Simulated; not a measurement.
# Ni (sc type): a single-point run

Aim: a sound single-point run of Ni (sc type).

Computed with an electronic-structure code (DFT, PBE, all-electron LAPW, scalar-relativistic, unless a step's input says otherwise).

2 further runs of the same task are left out: 2 that didn't finish.

## (1) The starting structure

The structure is cubic, space group Pm-3m (No. 221). Conventional cell: a = 1.787 Å, b = 1.787 Å, c = 1.787 Å, α = 90.00°, β = 90.00°, γ = 90.00°. Ni (site symmetry m-3m) has 6 Ni at 1.79 Å as nearest neighbours.

Structure file:

```
CELL_PARAMETERS angstrom
1.78704 0.00000 0.00000
0.00000 1.78704 0.00000
0.00000 0.00000 1.78704
ATOMIC_POSITIONS crystal
Ni 0.00000 0.00000 0.00000
```

## (2) The calculation

Contents of input.yaml:

```yaml
crystal:
  lattice:
    - [1.7870362484, 0.0, 0.0]
    - [0.0, 1.7870362484, 0.0]
    - [0.0, 0.0, 1.7870362484]
  atoms:
    - { symbol: Ni, position: [0.0, 0.0, 0.0], spin: 1.0 }
magnetization:
  spin_polarized: true
kpoints:
  mp_grid: { grid: [18, 18, 18] }
scf:
  occupations: { method: fermi_dirac, width: 0.1 }
  convergence: { dr2_threshold: 1.0e-16 }
  max_iter: 60
hamiltonian:
  xc: pbe
  pseudopotentials: { kind: all_electron, lapw: { basis_error: 0.001 } }
output:
  forces: true
  stress: true
  eigenvalues: true
  populations: true
```

Command:

```bash
dft run input.yaml --threads 1 --pin off --max-ram 3072MiB --backend cpu --events-out ev --progress --plain --runs-dir out
```

Log, cut to the lines that bear on the results:

```text
Ni: projections on atomic orbitals take those of the free atom 1s2 2s2 2p6 3s2 3p6 3d8 4s2, of charge +0.00 (hamiltonian.pseudopotentials.projection_atoms)
LAPW: plane waves up to 13.139 Å⁻¹, error target 1.0e-3 eV per atom; small_component_spin mean_spin; Ni in spheres of 0.894 Å, 24 of its electrons in bands, Dirac shells []
[...]
Pseudopotentials: kind: all_electron
Pseudopotential: Ni, LAPW, valence charge 24, Koelling and Harmon's equation, gaussian nucleus
Functional definition: PBE
[...]
Crystal: 1 atoms, lattice volume = 5.707 Å³
Basis set: ecut = 657.7105805199243 eV, 203 PW (Γ), exchange–correlation at level 2
Bands: 17, of which v1, the nominal top of the filled ones, is band 12 counted from 1 (11 counted from 0)
Symmetry: 48 space group operations
Space group: Pm-3m (ITA 221), of the structure as read, at distance tolerance 1.8e-5 Å
Magnetic group: BNS 221.92 (UNI 1594), of the structure as read, at distance tolerance 1.8e-5 Å
k-points: 220 of 5832
[...]
Starting moments: Σ|m| = 1 μB on 1 of 1 site
[...]
SCF iter   1: F=—  HF=-41374.650808 eV  |F-HF|=—  |Δ(HF+E_count)|=         —  Δρ=9.86e-2 (↑8.11e-2 ↓9.86e-2)  dr2=3.86e-2  dr2_m=4.13e-1  M=0.182 μB ∫|m|=0.182 μB  β_m=0.30  ethr=1.62e-4  ⟨swp⟩=3.0  Hψ=50212  notcnv=0
[...]
the basis was enlarged: its passes take 323.0 KiB over the memory plan, 2 of 2 planned eigensolver slots
[...]
SCF iter  13: F=-41374.614903 eV  HF=-41374.614903 eV  |F-HF|=7.28e-12  |Δ(HF+E_count)|=  5.09e-11  Δρ=6.50e-10 (↑6.50e-10 ↓5.74e-11)  dr2=6.98e-18  dr2_m=4.92e-18  M=-0.000 μB ∫|m|=0.000 μB  ethr=8.15e-12 (applied; sched 1.00e-12)  ⟨swp⟩=2.0  Hψ=19888  notcnv=0
[...]
WARN: the starting moments were not kept: the SCF closed with an absolute magnetisation of 1.1e-9 μB, where they sum to 1 μB in size (1 site). That is at most 0.1 of that sum. Measured as dr2_m measures the in/out step, that magnetisation stands 1.4e-18 eV from none, at or under the [...]
SCF converged after 13 iterations
Magnetization: -0.0000 μB (12.0000 up, 12.0000 down)
Absolute magnetization: 0.0000 μB (∫|ρ↑−ρ↓|)
Spin contamination: 0.0000 ħ² per cell (⟨S²⟩ above its minimum at these occupations)
Per-site moments (μB) at R_I (Å): [(1.0266099081945868e-9, 0.8935181108855378)]
Free energy (F): -41374.614903 eV
[...]
E sigma→0 (E₀):  -41374.600507 eV
Entropy (-TS):   -0.028792 eV (-28.792 meV/atom)
Fermi energy:    39.511890 eV
[...]
--- Forces (eV/Å), atoms counted from 1 ---
  atom   1  Ni     0.00000000     0.00000000     0.00000000
[...]
--- Stress (GPa, compression-positive) ---
      733.760560       0.000000       0.000000
        0.000000     733.760560       0.000000
        0.000000       0.000000     733.760560
  P = ⅓ Tr σ = 733.7606 GPa (7337.606 kbar)
--- Band table (eV; the first three rows and the last of 440) ---
  k-point 0 ↑: bands = ["-797.6814", "-797.6814", "-797.6814", "-66.6604", "-25.3572", "-25.3572", "-25.3572", "25.2051", "29.6555", "29.6555", "39.7095", "39.7095", "39.7095", "70.0403", "70.0403", "70.0403", "76.5212"]
[...]
--- Löwdin populations: 1 site ---
  site symbol       q [e]    m [muB]
     0     Ni     27.8234     0.0000
  spilling = 0.006306 (of n_electrons = 28.000000)
```

Wall time 43 s (1 thread of Intel Xeon Platinum 8488C (Sapphire Rapids), shared host); peak memory 0.61 GiB.

## (3) Checking the result

The program finished normally, with warnings (seeded moment not kept). It gives a pressure of 734 GPa, which is large; a structure far from rest gives such values too, whatever the setting.

The suspect setting: scf.convergence.dr2_threshold is 1.0e-16. The risk: threshold needlessly tight. Once met, so tight a threshold does no harm; it costs cycles.

The test: delete scf.convergence.dr2_threshold (the default then holds).

## (4) A check with that setting changed

Besides the cure, the input differs in scf.max_iter.

Edit input.yaml of step 2 so:

```diff
@@ -13,4 +13,2 @@
   occupations: { method: fermi_dirac, width: 0.1 }
-  convergence: { dr2_threshold: 1.0e-16 }
-  max_iter: 60
 hamiltonian:
```

Command:

```bash
dft run input.yaml --threads 1 --pin off --max-ram 3072MiB --backend cpu --events-out ev --progress --plain --runs-dir out
```

Excerpt of the output:

```text
[...]
Basis set: ecut = 657.7105805199243 eV, 203 PW (Γ), exchange–correlation at level 2
[...]
Magnetic group: BNS 221.92 (UNI 1594), of the structure as read, at distance tolerance 1.8e-5 Å
k-points: 220 of 5832
[...]
SCF iter   1: F=—  HF=-41374.650808 eV  |F-HF|=—  |Δ(HF+E_count)|=         —  Δρ=9.86e-2 (↑8.11e-2 ↓9.86e-2)  dr2=3.86e-2  dr2_m=4.13e-1  M=0.182 μB ∫|m|=0.182 μB  β_m=0.30  ethr=1.62e-4  ⟨swp⟩=3.0  Hψ=50212  notcnv=0
[...]
preconditioner: auto → none  [metal: Δε(μ)=0.007 eV  Ē_g=27.748 eV  σ=0.100 eV  W_gap=0.02  n_scr=0 (ndim 8)  ℏωp=49.2 eV  f_vac=0.000  D(μ)=0.83/eV (n_scr^D=18)]
SCF iter   2: F=—  HF=-41374.642629 eV  |F-HF|=—  |Δ(HF+E_count)|=   8.18e-3  Δρ=7.23e-2 (↑6.37e-2 ↓7.23e-2)  dr2=1.10e-2  dr2_m=2.39e-1  M=0.135 μB ∫|m|=0.135 μB  β_m=0.65  ethr=1.61e-4  ⟨swp⟩=2.0  Hψ=20003  notcnv=0
[...]
SCF iter   9: F=—  HF=-41374.614903 eV  |F-HF|=—  |Δ(HF+E_count)|=  5.09e-10  Δρ=1.37e-7 (↑1.37e-7 ↓9.96e-8)  dr2=4.81e-14  dr2_m=7.34e-13  M=0.000 μB ∫|m|=0.000 μB  β_m=0.98  ethr=8.15e-12 (applied; sched 1.00e-12)  ⟨swp⟩=2.0  Hψ=19888  notcnv=0
SCF iter  10: F=-41374.614903 eV  HF=-41374.614903 eV  |F-HF|=2.18e-11  |Δ(HF+E_count)|=  9.46e-11  Δρ=1.72e-8 (↑1.42e-8 ↓1.72e-8)  dr2=2.14e-14  dr2_m=3.82e-15  M=-0.000 μB ∫|m|=0.000 μB  ethr=8.15e-12 (applied; sched 1.00e-12)  ⟨swp⟩=2.0  Hψ=19888  notcnv=0
[...]
SCF converged after 10 iterations
Magnetization: -0.0000 μB (12.0000 up, 12.0000 down)
[...]
Free energy (F): -41374.614903 eV
[...]
E sigma→0 (E₀):  -41374.600507 eV
[...]
Fermi energy:    39.511890 eV
[...]
  P = ⅓ Tr σ = 733.7606 GPa (7337.606 kbar)
[...]
```

Run time: 39 s. Hardware: 1 thread of Intel Xeon Platinum 8488C (Sapphire Rapids), shared host; peak memory 0.62 GiB.

```tsv
run	ending	energy change	pressure (GPa)	gap (eV)	force (eV/Å)	cycles	time
first try	converged	0.0 meV/atom	733.8	0.00	0.00	13	43 s
second try	converged	0	733.8	0.00	0.00	10	39 s
```

## (5) Outcome

| quantity | value |
| --- | --- |
| first try | converged, 13 SCF cycles |
| setting under test | dr2_threshold 1.0e-16 |
| second try | converged, 10 SCF cycles |
| total energy | -41374.6149 eV |
| pressure | 733.76 GPa |
| gap on the mesh | none (metal on this mesh) |
| largest force | 0.000 eV/Å |

In words: Both runs end at the same energy: the doubtful setting did not spoil the result here. The structure is not at rest: the sound run finds 734 GPa, so these are no properties of the relaxed crystal. 
